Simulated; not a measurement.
# Is this In₃GaAs₄ stable against decomposition?

All numbers below come from DFT PBE, scalar-relativistic, plane waves, PAW. All cells share a 420 eV cutoff and Γ-centred k meshes spaced at most about 0.3 Å⁻¹ (about 0.25 or finer for metals, 2π included). No spin polarisation.

The zero of energy is the elements' standard structures at the same level; no fitted shifts are applied.

All energies are static (0 K, no zero-point motion). The reference form of As is held partly by dispersion forces, which this level lacks.

The competitors are the elements and 9 reference phases of this chemical system (from databases or known types, among them Ga3As, GaAs, In2GaAs3, In3As, In3Ga, InAs, InGa, InGa3), relaxed at the same level; other known phases may be missing.

The candidate was reached from: In and Ga ordered on wurtzite sites.

```yaml
crystal:
  lattice:
    - [4.28798, 0.00000, 0.00000]
    - [-2.14399, 3.71350, 0.00000]
    - [0.00000, 0.00000, 14.13596]
  atoms:
    - { symbol: In, position: [0.00000, 0.00000, 0.25053] }
    - { symbol: In, position: [0.66667, 0.33333, 0.99451] }
    - { symbol: In, position: [0.66667, 0.33333, 0.50671] }
    - { symbol: Ga, position: [0.00000, 0.00000, 0.75074] }
    - { symbol: As, position: [0.00000, 0.00000, 0.43981] }
    - { symbol: As, position: [0.00000, 0.00000, 0.92785] }
    - { symbol: As, position: [0.66667, 0.33333, 0.18382] }
    - { symbol: As, position: [0.66667, 0.33333, 0.69703] }
```

Task: Into what would it decompose?

Result: Its formation energy is -0.240 eV/atom. The lowest competing mixture at this composition is this:

| phase | space group | source | share of atoms | ΔE_f (eV/atom) |
| --- | --- | --- | --- | --- |
| GaAs | F-43m (No. 216) | COD | 0.2500 | -0.352 |
| InAs | F-43m (No. 216) | COD | 0.7500 | -0.244 |

The mixture lies at -0.271 eV/atom, and the candidate lies 31 meV/atom above it. The candidate matches no cell in the subsets of the Crystallography Open Database and the Materials Project at hand. Such a margin is small enough for a metastable phase. Checks: phonons real on a 2×2×1 q mesh, imaginary between its points (to 6i cm⁻¹, which can come from the interpolation).
